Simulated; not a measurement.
**Structure relaxation of V3As**

Theory: DFT PBE, scalar-relativistic, plane waves, PAW. Cutoff 420 eV, Γ-centred k mesh, Gaussian smearing, no spin polarisation in the final step.

V3As was placed on the Li3N structure type (P6/mmm, No. 191), with As in place of N, V in place of Li, at a guessed volume.

```yaml
crystal:
  lattice:
    - [3.88348, 0.00000, 0.00000]
    - [-1.94174, 3.36319, 0.00000]
    - [0.00000, 0.00000, 4.09861]
  atoms:
    - { symbol: V, position: [0.00000, 0.00000, 0.50000] }
    - { symbol: V, position: [0.33333, 0.66667, 0.00000] }
    - { symbol: V, position: [0.66667, 0.33333, 0.00000] }
    - { symbol: As, position: [0.00000, 0.00000, 0.00000] }
```

Cell and atoms relax at zero pressure; the relaxation can't lower the symmetry of the start. After a coarse first stage the cell is made exact in the group found at 0.06 Å.

The zero of energy is the elements' standard structures at the same level; no fitted shifts are applied.

Question: What does it relax into?

Answer: It keeps P6/mmm (No. 191). The result has the Li3N structure. Conventional cell: a = 4.267 Å, c = 4.619 Å. V on Wyckoff site b (1 atom of the primitive cell) has 2 As at 2.31 Å; V on Wyckoff site c (2 atoms of the primitive cell) has 3 As at 2.46 Å and 3 V at 2.46 Å; As is coordinated by 2 V at 2.31 Å and 6 V at 2.46 Å.

```
V As
1.0
     4.26697    0.00000    0.00000
    -2.13349    3.69531    0.00000
     0.00000    0.00000    4.61897
V As
3 1
Direct
  0.00000 0.00000 0.50000
  0.33333 0.66667 0.00000
  0.66667 0.33333 0.00000
  0.00000 0.00000 0.00000
```

Question: What are its volume, energy, density and gap?

Answer: The volume per atom is 18.21 Å³. The density is 5.19 g/cm³ and the energy over the elements is 0.67 eV/atom. The gap on the 12×12×10 mesh is 0 eV (a metal).

The final run used a 12×12×10 mesh on its 4-atom cell and 0.10 eV smearing. For metals, differences of a few meV/atom aren't resolved. A structure relaxed within its symmetry needn't be a true minimum. The steps took roughly 26 core-seconds in all.

Cost: 3 runs of about 0.43 core-minutes in all, on AMD EPYC 9B45 (Zen 5) (shared hosts).